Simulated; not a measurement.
All numbers below come from DFT PBE, scalar-relativistic, plane waves, PAW. Settings: cutoff 420 eV, Γ-centred meshes spaced at most about 0.3 Å⁻¹, and about 0.25 Å⁻¹ or finer for metals (2π included), Gaussian smearing. No spin polarisation.

Temperature and zero-point effects are left out.

Task: Order these relaxed structures of Ba₃Cd by energy, lowest first, with the energy over the lowest of them.
A.

```cif
data_structure
_symmetry_space_group_name_H-M 'Fm-3m'
_symmetry_Int_Tables_number 225
_cell_length_a 8.9980
_cell_length_b 8.9980
_cell_length_c 8.9980
_cell_angle_alpha 90.000
_cell_angle_beta 90.000
_cell_angle_gamma 90.000
_cell_volume 728.52
loop_
_atom_site_label
_atom_site_type_symbol
_atom_site_symmetry_multiplicity
_atom_site_Wyckoff_symbol
_atom_site_fract_x
_atom_site_fract_y
_atom_site_fract_z
_atom_site_occupancy
Ba1 Ba 8 c 0.25000 0.25000 0.75000 1
Ba2 Ba 4 b 0.50000 0.00000 0.00000 1
Cd1 Cd 4 a 0.00000 0.00000 0.00000 1
```

B.

```cif
data_structure
_symmetry_space_group_name_H-M 'Pm-3m'
_symmetry_Int_Tables_number 221
_cell_length_a 5.7445
_cell_length_b 5.7445
_cell_length_c 5.7445
_cell_angle_alpha 90.000
_cell_angle_beta 90.000
_cell_angle_gamma 90.000
_cell_volume 189.57
loop_
_atom_site_label
_atom_site_type_symbol
_atom_site_symmetry_multiplicity
_atom_site_Wyckoff_symbol
_atom_site_fract_x
_atom_site_fract_y
_atom_site_fract_z
_atom_site_occupancy
Ba1 Ba 3 c 0.00000 0.50000 0.50000 1
Cd1 Cd 1 a 0.00000 0.00000 0.00000 1
```

Result: B (0 meV/atom), A (20 meV/atom). Forms: B Cu3Au (L1_2) type, Pm-3m; A BiF3 (D0_3) type, Fm-3m. Counting all near atoms (those within 1.25 times the shortest distance at each site; a plus sign parts nearer from farther groups): B has Ba 12, Cd 12; A has Ba 8+6, Cd 8+6. Both come from invented guesses.

The k mesh leaves some 4 meV/atom of noise in the energy of each metallic cell. Cells relaxed within their symmetry can be saddle points. Some types were kept out of the candidates beforehand, so the set may lack a known form.
